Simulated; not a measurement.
Level of theory: DFT PBE, scalar-relativistic, plane waves, PAW. Settings: cutoff 420 eV, Γ-centred meshes spaced at most about 0.3 Å⁻¹, and about 0.25 Å⁻¹ or finer for metals (2π included), Gaussian smearing. No spin polarisation in the final relaxations.

All energies are static (0 K, no zero-point motion).

Two relaxed structures of Hf2NbF:

1.

Space group P4/mmm (No. 123). a = 3.855 Å, b = 3.855 Å, c = 5.193 Å, α = 90.00°, β = 90.00°, γ = 90.00°
```json
{"atom": "Hf", "site": "1b", "symmetry": "4/mmm", "x": "0.0000", "y": "0.0000", "z": "0.5000"}
{"atom": "Hf", "site": "1c", "symmetry": "4/mmm", "x": "0.5000", "y": "0.5000", "z": "0.0000"}
{"atom": "Nb", "site": "1a", "symmetry": "4/mmm", "x": "0.0000", "y": "0.0000", "z": "0.0000"}
{"atom": "F", "site": "1d", "symmetry": "4/mmm", "x": "0.5000", "y": "0.5000", "z": "0.5000"}
```

2.

Space group I4/mmm (No. 139). a = 5.173 Å, b = 5.173 Å, c = 5.920 Å, α = 90.00°, β = 90.00°, γ = 90.00°
| atom | site | symmetry | x | y | z |
| --- | --- | --- | --- | --- | --- |
| Hf | 4c | mmm. | 0.0000 | 0.5000 | 0.0000 |
| Nb | 2a | 4/mmm | 0.0000 | 0.0000 | 0.0000 |
| F | 2b | 4/mmm | 0.0000 | 0.0000 | 0.5000 |

Problem. Which arrangement of the elements on these sites is preferred, and by what margin?

Solution. Cell 1 is lower, by 163 meV/atom. The two share one framework of sites and differ in which element sits where. Cell 1 has space group P4/mmm (No. 123), 19.3 Å³/atom and no gap on its mesh; cell 2 has space group I4/mmm (No. 139), 19.8 Å³/atom and no gap. Counting Hf or Nb atoms around F (for each partner element, those within 1.25 times its shortest distance or 1.15 times the sum of covalent radii, where it is the nearest in units of that sum or under 1.3), cell 1 has F 6 and cell 2 has F 4. Both come from invented guesses. A third cell relaxed alike, in P3m1, lies 0.48 eV/atom below the lower of the two.

These runs have no spin–orbit coupling, which can matter for Hf. A magnetic state wasn't ruled out in cells without spin, among them P4/mmm, I4/mmm. Cells relaxed within their symmetry can be saddle points.

Time and hardware: 3 of the runs behind this (PBE cell relaxation; inputs of 4 atoms) needed 2.7 to 17 min of wall time each, on one thread of Arm Neoverse V1. Launch command: `dft run input.yaml --threads 1 --pin off --max-ram 2560MiB --backend cpu --events-out ev --progress --plain --runs-dir out`. The hosts were shared, so the times are rough. The program was a development build.
